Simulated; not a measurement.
Level of theory: DFT PBE, scalar-relativistic, plane waves, PAW. Cutoff 420 eV, Γ-centred meshes of about 0.25 Å⁻¹ or finer for metals and 0.3 Å⁻¹ for insulators (2π included), Gaussian smearing. No spin polarisation.

These are static total energies at zero pressure.

Two relaxed structures of SiC₅:

1.

```
Si C
1.0
    -1.35089    1.35089    5.92413
     1.35089   -1.35089    5.92413
     1.35089    1.35089   -5.92413
Si C
1 5
Direct
  0.00000 0.00000 0.00000
  0.10268 0.60268 0.50000
  0.67542 0.67542 0.00000
  0.39732 0.89732 0.50000
  0.32458 0.32458 0.00000
  0.75000 0.25000 0.50000
```

2.

```
Si C
1.0
     2.73104    0.00000    0.00000
    -1.36552    2.36515    0.00000
     0.00000    0.00000    6.77890
Si C
1 5
Direct
  0.00000 0.00000 0.99392
  0.33333 0.66667 0.35062
  0.33333 0.66667 0.57699
  0.00000 0.00000 0.27559
  0.66667 0.33333 0.65337
  0.66667 0.33333 0.87950
```

Question: Which would you expect to be lower, and how large is the difference?

Answer: Cell 1 is lower, by 35 meV/atom. Cell 1 has Si and C ordered on diamond sites, space group I-4m2 (No. 119), 7.2 Å³/atom and a gap of 1.50 eV on its mesh; cell 2 has Si and C ordered on diamond sites, space group P3m1 (No. 156), 7.3 Å³/atom and a gap of 1.24 eV. Cell 1 and cell 2 both hold C–C nets. Even the lower one lies +0.47 eV/atom against the reference forms of the elements (uncorrected), so neither is stable at this level. In cell 1, around Si lie 4 C at 1.82 Å; C on a site of symmetry 2mm has 2 C at 1.60 Å and 2 Si at 1.82 Å; C on a second site of symmetry 2mm is surrounded by 4 C at 1.60–1.61 Å; 1 more site not described. In cell 2, Si has 3 C at 1.76 Å and 1 C at 1.91 Å; C on its first site has 1 C at 1.53 Å and 3 C at 1.66 Å; around C on its second site lie 1 C at 1.53 Å and 3 C at 1.66 Å; 3 more sites not described. Both come from trial cells of a structure search, whose lowest cell (P6_3/mcm, 11.8 Å³/atom) lies 83 meV/atom below the lower of the two.

Kohn–Sham gaps at this level usually fall short of measured ones. Cells relaxed within their symmetry can be saddle points. Some candidate types were left out of the draw beforehand, so a known form may be missing.

Cost: 3 of the runs behind this (PBE cell relaxation; inputs of 6 to 12 atoms) took 31 s to 3.2 min of wall time each, on one thread of Arm Neoverse V2. Launch command: `dft run input.yaml --threads 1 --pin off --max-ram 2560MiB --backend cpu --events-out ev --progress --plain --runs-dir out`. The hosts were shared, and the program was a development build.
